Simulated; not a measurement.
**Structure relaxation of VAs₃**

Theory: DFT PBE, scalar-relativistic, plane waves, PAW. Cutoff 420 eV, Γ-centred k mesh, Gaussian smearing, collinear spin, first started from parallel moments.

VAs₃ was placed on the A15 structure type (Pm-3n, No. 223), with V in place of Si, As in place of Cr, at a guessed volume.

```xyz
8
Lattice="5.3841 0.0000 0.0000 0.0000 5.3841 0.0000 0.0000 0.0000 5.3841" Properties=species:S:1:pos:R:3 pbc="T T T"
V     0.0000    0.0000    0.0000
V     2.6920    2.6920    2.6920
As    0.0000    2.6920    1.3460
As    0.0000    2.6920    4.0381
As    1.3460    0.0000    2.6920
As    4.0381    0.0000    2.6920
As    2.6920    4.0381    0.0000
As    2.6920    1.3460    0.0000
```

Steps on the 4×4×4 mesh (8 atoms). 4 of 4 steps are shown, and the free energy counts from the last. Trial steps that were taken back and renewals of the plane-wave basis can be among the rows.

```csv
step,ΔF (meV/atom),V (Å³/atom),P (GPa)
1,74.9,19.51,-8.95
2,0.8,16.79,1.53
3,-0.4,17.14,-0.30
4,0.0,17.14,-0.30
```

A final relaxation ran on a 8×8×8 mesh. The relaxed crystal, Pm-3n (No. 223):

Space group Pm-3n (No. 223). a = 5.138 Å, b = 5.138 Å, c = 5.138 Å, α = 90.00°, β = 90.00°, γ = 90.00°
```tsv
atom	site	symmetry	x	y	z
V	2a	m-3.	0.0000	0.0000	0.0000
As	6c	-4m.2	0.0000	0.5000	0.2500
```

| Item | Value |
| --- | --- |
| Volume per atom | 16.95 Å³ |
| Density | 6.75 g/cm³ |
| Energy over the elements | 0.20 eV/atom |
| Gap on the 8×8×8 mesh | 0 eV (a metal) |
| Net moment per atom | 0.24 μB |
| Largest site moment | 1.09 μB |

Formation energies are uncorrected and refer to the elements' standard structures at the same level.

The final run used a 8×8×8 mesh on its 8-atom cell and 0.10 eV smearing. For metals, differences of a few meV/atom aren't resolved.

Symmetry constrained the relaxation, so the result can be a saddle point.

Cost: 3 runs of about 4.7 core-minutes in all, on Intel Xeon 6975P-C (Granite Rapids) (shared hosts).